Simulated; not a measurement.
## B₄SbN₃ (ordering on zincblende) by several functionals

All numbers come from a PAW code. No magnetic order. The prototype was imposed, so other structures may be more stable.

B₄SbN₃, ordered on the zincblende lattice (R3m) with 8 atoms a cell (it has left that coordination), relaxed with r2SCAN. Space group R3m (No. 160), trigonal; conventional cell a = 2.669 Å, c = 35.415 Å, 9.10 Å³ an atom. Around N lie 4 B at 1.52–1.62 Å; around N lie 4 B at 1.56–1.62 Å; around Sb lie 1 B at 2.39 Å and 6 Sb at 2.67 Å; around B lie 4 N at 1.56–1.62 Å; around B lie 3 N at 1.62 Å and 1 Sb at 2.39 Å; around B lie 1 N at 1.52 Å.

```xyz
8
Lattice="1.3343 0.7703 11.8050 -1.3343 0.7703 11.8050 0.0000 -1.5407 11.8050" Properties=species:S:1:pos:R:3 pbc="T T T"
N     0.0000    0.0000    0.8865
N     0.0000    0.0000   26.5673
N     0.0000    0.0000   16.8421
Sb    0.0000    0.0000    7.9129
B     0.0000    0.0000   25.0114
B     0.0000    0.0000   15.2784
B     0.0000    0.0000    5.5218
B     0.0000    0.0000   34.7862
```

Relaxed lattice by functional, symmetry kept:

| functional | k mesh | a (Å) | c (Å) | volume (Å³/atom) |
| --- | --- | --- | --- | --- |
| PBE | 10×10×10 | 2.679 | 35.143 | 9.10 |
| r2SCAN | 10×10×10 | 2.669 | 35.415 | 9.10 |

On this one geometry the levels give:

| level | k mesh | gap (eV) | kind | edges | least direct gap (eV) | rough cost |
| --- | --- | --- | --- | --- | --- | --- |
| PBE | 10×10×10 | none (overlap 3.59) | – | – | – | 30 core-seconds |
| PBE+SOC | 10×10×10 | none (overlap 3.61) | – | – | – | 4 core-minutes |
| r2SCAN | 10×10×10 | none (overlap 3.84) | – | – | – | 70 core-seconds |

All runs use a smearing of 0.02 eV.
Wave cutoffs: 420 eV, 500 eV (r2SCAN).
Points off the special ones are mesh points or PBE's searched band edges, reused at the other levels.
Costs come from shared machines and give only the order; PBE's includes the band path. The runs had 4 threads of Arm Neoverse V2, on a shared host.

r2SCAN gives no gap: the lowest nominally empty band dips 3.84 eV below the top of the last filled one (its bottom at Γ–S₀ (0.80 of the way from Γ), the top at Γ), so the cell is a metal or semimetal at this level. PBE+SOC gives no gap: the lowest nominally empty band dips 3.61 eV below the top of the last filled one (its bottom at Γ–S₀ (0.80 of the way from Γ), the top at Γ), so the cell is a metal or semimetal at this level.

No level opens a gap, but no hybrid is among them, and semilocal functionals can close a real gap.

Only the levels marked +SOC include spin-orbit coupling.
